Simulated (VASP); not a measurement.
Mg₂Sn (strained antifluorite): a PBE single-point calculation in VASP

INCAR

```
LASPH = .TRUE.
NSW = 0
NELM = 120
LREAL = .FALSE.
GGA = PE
SIGMA = 0.02
LCHARG = .FALSE.
NBANDS = 16
ENCUT = 520
PREC = Accurate
IBRION = -1
EDIFF = 1E-7
ISIF = 2
LWAVE = .FALSE.
ISMEAR = -1
```

KPOINTS

```
KPOINTS created by Atomic Simulation Environment
0
Gamma
6 6 6
0 0 0
```

KPOINTS_OPT

```
special points
7
Reciprocal
0.0000000000 0.0000000000 0.0000000000 1
0.5000000000 0.0000000000 0.5000000000 1
0.6250000000 0.2500000000 0.6250000000 1
0.3750000000 0.3750000000 0.7500000000 1
0.5000000000 0.5000000000 0.5000000000 1
0.5000000000 0.2500000000 0.7500000000 1
0.0000000000 0.5000000000 0.5000000000 1
```

POSCAR

```
Sn Mg
 1.0000000000000000
     0.1006092539000000    3.3791464775000000    3.3791464775000000
     3.3791464775000000    0.1006092539000000    3.3791464775000000
     3.3791464775000000    3.3791464775000000    0.1006092539000000
 Sn  Mg
   1   2
Cartesian
  0.0000000000000000  0.0000000000000000 -0.0000000000000000
  1.6998953510148631  1.6998953510148631  1.6998953510148629
  5.1590068578851360  5.1590068578851360  5.1590068578851369
```

VASP ran with the recommended PBE PAW datasets (18 valence electrons in the cell).

Command

```
mpirun -np 1 vasp_std
```

OSZICAR

```
N       E                     dE             d eps       ncg     rms          rms(c)
DAV:   1     0.944992600487E+02    0.94499E+02   -0.84586E+03  1032   0.120E+03
DAV:   2    -0.117442643230E+00   -0.94617E+02   -0.91837E+02  1088   0.295E+02
DAV:   3    -0.743553082864E+01   -0.73181E+01   -0.72914E+01  1352   0.734E+01
DAV:   4    -0.762471823572E+01   -0.18919E+00   -0.18917E+00  1200   0.128E+01
DAV:   5    -0.763324609923E+01   -0.85279E-02   -0.85278E-02  1592   0.242E+00    0.337E+00
DAV:   6    -0.739799292057E+01    0.23525E+00   -0.20101E-01  1272   0.181E+00    0.187E+00
DAV:   7    -0.733493412635E+01    0.63059E-01   -0.17694E-01  1272   0.261E+00    0.485E-01
DAV:   8    -0.733658586115E+01   -0.16517E-02   -0.14263E-02  1288   0.136E+00    0.190E-01
DAV:   9    -0.733676649679E+01   -0.18064E-03   -0.79361E-04  1328   0.363E-01    0.442E-02
DAV:  10    -0.733679943112E+01   -0.32934E-04   -0.38312E-05  1184   0.523E-02    0.105E-02
DAV:  11    -0.733680506465E+01   -0.56335E-05   -0.58094E-06  1208   0.131E-02    0.573E-03
DAV:  12    -0.733680793014E+01   -0.28655E-05   -0.48019E-06  1072   0.124E-02    0.311E-03
DAV:  13    -0.733680799472E+01   -0.64573E-07   -0.96605E-08  1344   0.223E-03
   1 F= -.73368080E+01 E0= -.73365324E+01  d E =-.551227E-03
       N       E                     dE             ncg
DAV:   1     0.481990093520E+03   -0.37627E+04      224
DAV:   2    -0.168605030706E+03   -0.65060E+03      232
DAV:   3    -0.220689617078E+03   -0.52085E+02      312
DAV:   4    -0.222046969109E+03   -0.13574E+01      296
DAV:   5    -0.222107828271E+03   -0.60859E-01      336
DAV:   6    -0.222108627209E+03   -0.79894E-03      304
DAV:   7    -0.222108643685E+03   -0.16476E-04      328
DAV:   8    -0.222108643801E+03   -0.11592E-06      288
DAV:   9    -0.222108643803E+03   -0.25582E-08      232
```

From OUTCAR

```
k-points           NKPTS =     32   k-points in BZ     NKDIM =     32   number of bands    NBANDS=     16

   NELECT =      18.0000    total number of electrons

   dimension x,y,z NGX =    36 NGY =   36 NGZ =   36
   dimension x,y,z NGXF=    72 NGYF=   72 NGZF=   72

  energy-cutoff  :      520.00
  volume of cell :       73.73
      direct lattice vectors                 reciprocal lattice vectors
     0.100609254  3.379146477  3.379146477    -0.154744075  0.150270001  0.150270001
     3.379146477  0.100609254  3.379146477     0.150270001 -0.154744075  0.150270001
     3.379146477  3.379146477  0.100609254     0.150270001  0.150270001 -0.154744075

 k-points in reciprocal lattice and weights: KPOINTS created by Atomic Simulation Env
   0.00000000  0.00000000  0.00000000       0.005
   0.16666667 -0.00000000 -0.00000000       0.028
   0.33333333  0.00000000  0.00000000       0.028
   0.50000000 -0.00000000 -0.00000000       0.014
   0.16666667  0.16666667 -0.00000000       0.028
   0.33333333  0.16666667 -0.00000000       0.056
   0.50000000  0.16666667 -0.00000000       0.056
  -0.33333333  0.16666667  0.00000000       0.056
   ...

 E-fermi :   4.4837

 k-point     1 :       0.0000    0.0000    0.0000
  band No.  band energies     occupation
      1     -16.3630      2.00000
      2     -16.3630      2.00000
      3     -16.3609      2.00000
      4     -16.3180      2.00000
      5     -16.3180      2.00000
      6      -4.7045      2.00000
      7       4.4031      1.96521
      8       4.7330      0.00001
      9       4.7330      0.00001
     10       6.0079      0.00000
     11       6.8303      0.00000
     12       7.0107      0.00000
     13       7.0107      0.00000
     14       9.0047      0.00000
     15      10.1625      0.00000
     16      10.1625      0.00000

 k-point     2 :       0.1667   -0.0000   -0.0000
  band No.  band energies     occupation
      1     -16.3629      2.00000
      2     -16.3619      2.00000
      3     -16.3597      2.00000
      4     -16.3180      2.00000
      5     -16.3175      2.00000
      6      -4.4641      2.00000
      7       2.8300      2.00000
      8       4.1342      2.00000
      9       4.3937      1.97804
     10       6.0277      0.00000
     11       7.0723      0.00000
     12       7.4082      0.00000
     13       8.3439      0.00000
     14       9.0359      0.00000
     15       9.1813      0.00000
     16       9.7117      0.00000

 k-point     3 :       0.3333    0.0000    0.0000
  band No.  band energies     occupation
      1     -16.3627      2.00000
      2     -16.3600      2.00000
      3     -16.3576      2.00000
      4     -16.3179      2.00000
      5     -16.3164      2.00000
      6      -3.8220      2.00000
      7       0.7042      2.00000
      8       3.7650      2.00000
      9       3.9540      2.00000
     10       5.5238      0.00000
     11       7.0200      0.00000
     12       7.1346      0.00000
     13       8.8959      0.00000
     14       9.5089      0.00000
     15      10.2525      0.00000
     16      10.7677      0.00000

 k-point     4 :       0.5000   -0.0000   -0.0000
  band No.  band energies     occupation
      1     -16.3626      2.00000
      2     -16.3591      2.00000
      3     -16.3565      2.00000
      4     -16.3178      2.00000
      5     -16.3158      2.00000
      6      -3.3158      2.00000
      7      -0.3201      2.00000
      8       3.6366      2.00000
      9       3.7895      2.00000
     10       5.3330      0.00000
     11       6.7624      0.00000
     12       6.8728      0.00000
     13       8.5656      0.00000
     14      11.2175      0.00000
     15      12.1057      0.00000
     16      12.3433      0.00000

 k-point     5 :       0.1667    0.1667   -0.0000
  band No.  band energies     occupation
      1     -16.3636      2.00000
      2     -16.3611      2.00000
      3     -16.3591      2.00000
      4     -16.3186      2.00000
      5     -16.3169      2.00000
      6      -4.3906      2.00000
      7       2.9774      2.00000
      8       3.6095      2.00000
      9       3.8562      2.00000
     10       5.8760      0.00000
     11       7.1398      0.00000
     12       7.9516      0.00000
     13       8.3193      0.00000
     14       8.8003      0.00000
     15      10.4680      0.00000
     16      10.5745      0.00000

 k-point     6 :       0.3333    0.1667   -0.0000
  band No.  band energies     occupation
      1     -16.3635      2.00000
      2     -16.3596      2.00000
      3     -16.3570      2.00000
      4     -16.3186      2.00000
      5     -16.3162      2.00000
      6      -3.8794      2.00000
      7       1.3959      2.00000
      8       3.0195      2.00000
      9       3.2153      2.00000
     10       5.7346      0.00000
     11       7.2760      0.00000
     12       7.8683      0.00000
     13       8.4484      0.00000
     14      10.3627      0.00000
     15      10.6483      0.00000
     16      11.2940      0.00000

 k-point     7 :       0.5000    0.1667   -0.0000
  band No.  band energies     occupation
      1     -16.3621      2.00000
      2     -16.3594      2.00000
      3     -16.3558      2.00000
      4     -16.3178      2.00000
      5     -16.3161      2.00000
      6      -3.2352      2.00000
      7       0.0287      2.00000
      8       2.4162      2.00000
      9       3.1807      2.00000
     10       5.5760      0.00000
     11       7.3396      0.00000
     12       7.8726      0.00000
     13       9.3046      0.00000
     14      10.3142      0.00000
     15      11.3416      0.00000
     16      12.4480      0.00000

 k-point     8 :      -0.3333    0.1667    0.0000
  band No.  band energies     occupation
      1     -16.3619      2.00000
      2     -16.3596      2.00000
      3     -16.3564      2.00000
      4     -16.3177      2.00000
      5     -16.3163      2.00000
      6      -3.4028      2.00000
      7       0.3535      2.00000
      8       2.2325      2.00000
      9       3.5942      2.00000
     10       5.9155      0.00000
     11       7.1610      0.00000
     12       7.6692      0.00000
     13       9.0521      0.00000
     14       9.8251      0.00000
     15      10.6693      0.00000
     16      12.0662      0.00000

 k-point     9 :      -0.1667    0.1667    0.0000
  band No.  band energies     occupation
      1     -16.3629      2.00000
      2     -16.3606      2.00000
      3     -16.3580      2.00000
      4     -16.3182      2.00000
      5     -16.3165      2.00000
      6      -4.0771      2.00000
      7       1.8633      2.00000
      8       2.7878      2.00000
      9       4.1868      2.00000
     10       6.4473      0.00000
     11       7.3180      0.00000
     12       7.3233      0.00000
     13       8.1074      0.00000
     14       8.2112      0.00000
     15      10.9762      0.00000
     16      11.3955      0.00000

 k-point    10 :       0.3333    0.3333   -0.0000
  band No.  band energies     occupation
      1     -16.3656      2.00000
      2     -16.3572      2.00000
      3     -16.3550      2.00000
      4     -16.3199      2.00000
      5     -16.3149      2.00000
      6      -3.5359      2.00000
      7       1.0216      2.00000
      8       2.6366      2.00000
      9       2.9178      2.00000
     10       4.8380      0.00000
     11       5.4315      0.00000
     12      10.1604      0.00000
     13      10.2807      0.00000
     14      11.3931      0.00000
     15      11.4732      0.00000
     16      12.8709      0.00000

 k-point    11 :       0.5000    0.3333   -0.0000
  band No.  band energies     occupation
      1     -16.3648      2.00000
      2     -16.3568      2.00000
      3     -16.3539      2.00000
      4     -16.3196      2.00000
      5     -16.3147      2.00000
      6      -2.9948      2.00000
      7       0.3121      2.00000
      8       1.7498      2.00000
      9       2.5408      2.00000
     10       4.7465      0.00000
     11       6.4613      0.00000
     12       9.6989      0.00000
     13      10.2983      0.00000
     14      11.6301      0.00000
     15      12.5456      0.00000
     16      13.3376      0.00000

 k-point    12 :      -0.3333    0.3333    0.0000
  band No.  band energies     occupation
      1     -16.3618      2.00000
      2     -16.3590      2.00000
      3     -16.3547      2.00000
      4     -16.3179      2.00000
      5     -16.3161      2.00000
      6      -2.9141      2.00000
      7       0.6635      2.00000
      8       0.6733      2.00000
      9       2.9132      2.00000
     10       5.1179      0.00000
     11       8.8507      0.00000
     12       9.1188      0.00000
     13       9.3107      0.00000
     14       9.8478      0.00000
     15       9.9989      0.00000
     16      13.1379      0.00000

 ...

  Total        1.4953301      1.4953301      1.4953301     -0.4814435     -0.4814435     -0.4814435
  in kB       32.4962179     32.4962179     32.4962179    -10.4626347    -10.4626347    -10.4626347
  external PRESSURE =      32.4962179 kB  Pullay stress =       0.0000000 kB

 POSITION                                       TOTAL-FORCE (eV/Angst)
 -----------------------------------------------------------------------------------
      0.00000      0.00000      0.00000        -0.000000     -0.000000     -0.000000
      1.69990      1.69990      1.69990        -0.018659     -0.018659     -0.018659
      5.15901      5.15901      5.15901         0.018659      0.018659      0.018659
 -----------------------------------------------------------------------------------
    total drift:                                0.000000      0.000000      0.000000

  FREE ENERGIE OF THE ION-ELECTRON SYSTEM (eV)
  ---------------------------------------------------
  free  energy   TOTEN  =        -7.3368079947 eV

  energy  without entropy=       -7.3362567680  energy(sigma->0) =       -7.33653238
```

| Quantity | Value |
| --- | --- |
| gap between bands v and c | -0.32 eV (bands overlap: a metal) |
| least direct gap | 1.27 eV |
| pressure | 3.2 GPa |
| largest force | 0.03 eV/Å |

Band v is the last that the valence electrons fill when counted band by band, and c is the next.

The run took about 33 s on one core of a shared host (Intel Xeon Platinum 8488C) and held 0.23 GiB at most.
